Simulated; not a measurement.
The calculation used DFT PBE, scalar-relativistic, plane waves, PAW. All cells share a 420 eV cutoff and Γ-centred k meshes spaced at most about 0.3 Å⁻¹ (about 0.25 or finer for metals, 2π included). Spin is collinear.

All energies are static (0 K, no zero-point motion).

Question: Which of these relaxed structures of ZrCrAu2O3 is the lowest in energy?
A.
(parallel moments up to 2.8 μB)
```
CELL_PARAMETERS angstrom
3.86655 0.00000 0.00000
0.00000 3.86655 0.00000
0.00000 0.00000 8.07260
ATOMIC_POSITIONS crystal
Zr 0.50000 0.50000 0.65043
Cr 0.00000 0.00000 0.43513
Au 0.00000 0.50000 0.16408
Au 0.50000 0.00000 0.16408
O 0.00000 0.50000 0.54146
O 0.50000 0.00000 0.54146
O 0.50000 0.50000 0.87425
```

B.
(parallel moments up to 1.9 μB)
```
CELL_PARAMETERS angstrom
3.10329 0.00000 0.00000
-1.55164 2.68753 0.00000
0.00000 0.00000 14.40615
ATOMIC_POSITIONS crystal
Zr 0.00000 0.00000 0.50000
Cr 0.66667 0.33333 0.00000
Au 0.33333 0.66667 0.20315
Au 0.33333 0.66667 0.79685
O 0.33333 0.66667 0.58188
O 0.33333 0.66667 0.41812
O 0.33333 0.66667 0.00000
```

Answer: A. The other, B, lies 230 meV/atom higher. Forms: A P4mm; B P-6m2. Counting O atoms around Au, Cr and Zr (those within 1.25 times the shortest such distance or 1.15 times the sum of covalent radii; a plus sign parts nearer from farther groups; the shortest distance is added where it is long for a bond): A has Zr 1+4, Cr 4, Au 3 from 3.0 Å; B has Zr 6, Cr 3, Au 2 from 2.9 Å. Both come from invented guesses. The lowest form computed isn't among them: it has space group Cm (No. 8), 17.7 Å³/atom and lies 34 meV/atom below the best shown.

Weakly bound directions are ill-defined at this level, which has no dispersion term (P4mm, P-6m2), and this can change margins and order among such cells. Spin–orbit coupling, which can matter for Au, is left out. No Hubbard U is applied to the 3d shell of Cr. The magnetic state reached may not be the lowest. Cells relaxed within their symmetry can be saddle points. Some types were kept out of the candidates beforehand, so the set may lack a known form.
